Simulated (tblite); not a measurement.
## AgCl: one setting at a time in tblite

Simulated with tblite 0.8.0. This is a test of settings. The cell was built from a prototype and was relaxed with r2SCAN in plane waves (unnamed code). Not every such cell is a known phase. All runs are without spin polarisation.

Space group Fm-3m (No. 225), cubic; conventional cell a = 5.546 Å, 21.33 Å³ an atom. Ag has 6 Cl at 2.77 Å; Cl has 6 Ag at 2.77 Å.

The base run uses GFN1-xTB on a cluster of 64 atoms.

```python
import json
from ase import Atoms
from ase.build import make_supercell
from ase.units import Bohr, GPa, Hartree
from tblite.interface import Calculator

atoms = Atoms(['Ag', 'Cl'],
              cell=[[0.0, 2.77318381, 2.77318381], [2.77318381, 0.0, 2.77318381], [2.77318381, 2.77318381, 0.0]],
              scaled_positions=[[0.0, 0.0, 0.0], [0.5, 0.5, 0.5]],
              pbc=True)
cluster = make_supercell(atoms, [[-2, 2, 2], [2, -2, 2], [2, 2, -2]])
calc = Calculator('GFN1-xTB', cluster.numbers, cluster.positions / Bohr, lattice=cluster.cell[:] / Bohr, periodic=cluster.pbc)
calc.set('temperature', 0.02 / Hartree)
calc.set('max-iter', 150)
res = calc.singlepoint()
levels = res.get('orbital-energies') * Hartree
nv = round(res.get('orbital-occupations').sum() / 2)
cells = len(cluster) // len(atoms)
out = {'energy_per_cell': res.get('energy') * Hartree / cells, 'homo': levels[nv - 1], 'lumo': levels[nv],
       'stress': (-res.get('virial') * Hartree / cluster.get_volume() / GPa).tolist(), 'charges': res.get('charges')[:len(atoms)].tolist(), 'electrons': 2 * nv / cells}
json.dump(out, open('results.json', 'w'))
for key, value in out.items():
    print(key, value)
```

Command: `python run.py`. It took 4.6 s on 1 thread of Intel(R) Xeon(R) Platinum 8488C (Sapphire Rapids), on a shared host, peak memory 0.14 GiB.

It converged with a gap of 1.88 eV and a pressure of 1.05 GPa (positive in compression). xTB was fitted to molecules, so gaps, charges and pressures of solids can be far off.

Each further run moved one setting: temperature (electronic temperature in eV); accuracy (scale of the thresholds); mixer-damping (damping of the charge mixer); cluster (size of the cluster in conventional cells). Changes are from the base run, which isn't itself converged in every setting; energies of another Hamiltonian, functional, basis or charge aren't compared, and those at a high electronic temperature are mostly its entropy term.

| setting | how it ended | gap change (eV) | energy change (meV/atom) | pressure change (GPa) | time (s) |
| --- | --- | --- | --- | --- | --- |
| temperature = 0.001 | converged | 0.00 | 0.0 | 0.00 | 4.6 |
| accuracy = 0.01 | converged | 0.00 | 0.0 | 0.00 | 4.9 |
| mixer-damping = 0.1 | converged | 0.00 | 0.0 | 0.00 | 5.2 |
| mixer-damping = 1.0 (poor on purpose) | converged | 0.00 | 0.0 | 0.00 | 4.4 |
| cluster = 1x1x1 (poor on purpose) | converged | 1.45 | -784.8 | -9.43 | 0.66 |

temperature = 0.001 changes nothing that matters here. accuracy = 0.01 changes nothing that matters here. mixer-damping = 0.1 changes nothing that matters here. mixer-damping = 1.0 changes nothing that matters here.

The runs are scalar-relativistic, without spin-orbit coupling.
